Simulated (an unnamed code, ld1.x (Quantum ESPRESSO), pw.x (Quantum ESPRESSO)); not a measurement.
## What a changed setting does to a pw.x run (bcc Au)

Potential: norm-conserving Troullier–Martins (Kleinman–Bylander form), ld1.x (Quantum ESPRESSO) 7.5, PBEsol; core [Xe] 4f14, reference 5d10 6s0 6p0; waves: 6p (bound, empty): rc 2.75 bohr; 5d (bound): rc 1.30 bohr; 5f channel at 0.05 Ry: rc 2.20 bohr; 6s (bound, empty): rc 1.90 bohr; local part: the s channel; core correction: Bessel-smoothed model core inside 1.35 bohr.

The reference run (k-mesh 14³, cutoffs 110/440 Ry, Fermi–Dirac 0.01 Ry, mixing_beta 0.4, conv_thr 1e-9, no spin) gives 1.08 GPa at 17.049 Å³/atom, where all-electron LAPW gives -0.10 GPa. This run, with its own iteration cap, changes degauss to 0.02.

```
&control
  calculation='scf', prefix='x', pseudo_dir='./', outdir='./tmp', tstress=.true., disk_io='none'
/
&system
  ibrav=0, nat=1, ntyp=1, ecutwfc=110, ecutrho=440, nbnd=13,
  occupations='smearing', smearing='fd', degauss=0.02
/
&electrons
  conv_thr=1e-09, mixing_beta=0.4, electron_maxstep=50
/
ATOMIC_SPECIES
Au 1.0 Au.UPF
CELL_PARAMETERS angstrom
  -1.62136069 1.62136069 1.62136069
  1.62136069 -1.62136069 1.62136069
  1.62136069 1.62136069 -1.62136069
ATOMIC_POSITIONS crystal
Au 0.0000 0.0000 0.0000
K_POINTS automatic
14 14 14 0 0 0
```

```bash
pw.x < Au.scf.in > Au.scf.out
```

Q: How does the run end?

A: It converges in 7 iterations; the free energy moves by -25.9 meV/atom and the pressure by +0.35 GPa. In a metal, with Fermi–Dirac smearing, F lies below its zero-width value by a term in the square of the width.

```
Message from routine setup:
     using ibrav=0 with symmetry is DISCOURAGED, use correct ibrav instead
     lattice parameter (alat)  =       5.3069  a.u.
     unit-cell volume          =     115.0524 (a.u.)^3
     number of electrons       =        11.00
     number of Kohn-Sham states=           13
     kinetic-energy cutoff     =     110.0000  Ry
     charge density cutoff     =     440.0000  Ry
     scf convergence threshold =      1.0E-09
     Exchange-correlation= PBESOL
     number of k points=   104  Fermi-Dirac smearing, width (Ry)=  0.0200
     iteration #  1     ecut=   110.00 Ry     beta= 0.40
     total energy              =     -97.21381176 Ry
     estimated scf accuracy    <       1.47248058 Ry
     iteration #  2     ecut=   110.00 Ry     beta= 0.40
     total energy              =     -97.44095865 Ry
     estimated scf accuracy    <       0.01552844 Ry
     iteration #  3     ecut=   110.00 Ry     beta= 0.40
     total energy              =     -97.44417502 Ry
     estimated scf accuracy    <       0.00039174 Ry
     iteration #  4     ecut=   110.00 Ry     beta= 0.40
     total energy              =     -97.44420143 Ry
     estimated scf accuracy    <       0.00000807 Ry
     iteration #  5     ecut=   110.00 Ry     beta= 0.40
     total energy              =     -97.44420258 Ry
     estimated scf accuracy    <       0.00000006 Ry
     iteration #  6     ecut=   110.00 Ry     beta= 0.40
     total energy              =     -97.44420260 Ry
     estimated scf accuracy    <          2.8E-09 Ry
     iteration #  7     ecut=   110.00 Ry     beta= 0.40
     the Fermi energy is    15.7250 ev
!    total energy              =     -97.44420260 Ry
     estimated scf accuracy    <          1.6E-11 Ry
     smearing contrib. (-TS)   =      -0.00499746 Ry
     The total energy is F=E-TS. E is the sum of the following terms:
     one-electron contribution =      11.48269223 Ry
     hartree contribution      =       7.47262742 Ry
     xc contribution           =     -44.53459576 Ry
     ewald contribution        =     -71.85992902 Ry
     convergence has been achieved in   7 iterations
          total   stress  (Ry/bohr**3)                   (kbar)     P=       14.24
     Message from routine punch:
     Nothing written, as per user request (disk_io='none')
```

The run took about 34 s on one core of a shared host (Neoverse-V1, 32 threads, 247 GiB, load 19).
